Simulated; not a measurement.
## fluorite-structured PdBr₂

Method: PBEsol, scalar-relativistic; collinear spin; PAW, 420 eV, 8×8×8 k-mesh, Gaussian smearing of 0.05 eV. The datasets are the program's generated set soft_2.

```cif
data_structure
_symmetry_space_group_name_H-M 'Fm-3m'
_symmetry_Int_Tables_number 225
_cell_length_a 6.5007
_cell_length_b 6.5007
_cell_length_c 6.5007
_cell_angle_alpha 90.000
_cell_angle_beta 90.000
_cell_angle_gamma 90.000
_cell_volume 274.71
loop_
_atom_site_label
_atom_site_type_symbol
_atom_site_symmetry_multiplicity
_atom_site_Wyckoff_symbol
_atom_site_fract_x
_atom_site_fract_y
_atom_site_fract_z
_atom_site_occupancy
Pd1 Pd 4 a 0.00000 0.00000 0.00000 1
Br1 Br 8 c 0.25000 0.75000 0.75000 1
```

This is a trial structure; measured cells of the compound in the Crystallography Open Database are in space group C2/c.

Magnetic state: ferromagnetic, site spin moments Pd 0.79; Br 0.31 μB.

The cell above was scaled in volume, its shape and atoms being fixed by the lattice's symmetry. Energies are counted from the cell above.

| V (Å³/atom) | ΔE (meV/atom) | P (GPa) | largest moment (μB) |
| --- | --- | --- | --- |
| 21.98 | 7.5 | 2.8 | 0.75 |
| 22.43 | 1.8 | 1.3 | 0.77 |
| 22.89 | 0.0 | 0.0 | 0.79 |
| 23.35 | 1.6 | -1.1 | 0.82 |
| 23.81 | ? | ? | ? |

(1) Fill in the withheld row.

(2) What do the points give for the equilibrium volume, the bulk modulus and its pressure derivative (third-order Birch–Murnaghan)?

Answers:

(1) ΔE (meV/atom): 6.3, P (GPa): -2.1, largest moment (μB): 0.84.

(2) V0 = 22.89 Å³/atom, B0 = 60 GPa, B0′ = 5.9.

B0·V0 = 59.8 GPa × 22.89 Å³ = 8.55 eV/atom sets the scale: near the minimum ΔE ≈ ½ B0 V0 x², with x = V/V0 − 1, and a pressure of 0.6 GPa squeezes the volume by about 1 %. At the ends of the curve: x = −4.0 % predicts 6.8 meV/atom and the run gives 7.5; x = +4.0 % predicts 6.9 meV/atom and the run gives 6.3. Compression costs more and expansion less than the parabola says, since the crystal stiffens as it shrinks; B0′ measures that.

Site moments are of spin, integrated over atomic spheres. Only parallel moments were tried, so the real magnetic order may be another. The run is a metal.

Timing: 5 of the runs behind this (inputs of 3 atoms) took 2.3 to 5.3 s of wall time each (median 2.7 s), on 4 threads (processor not recorded). Launch command: `dft run input.yaml --threads 4 --pin off --max-ram 4096MiB --backend cpu --events-out ev --progress --plain --runs-dir out`. The program was a development build.
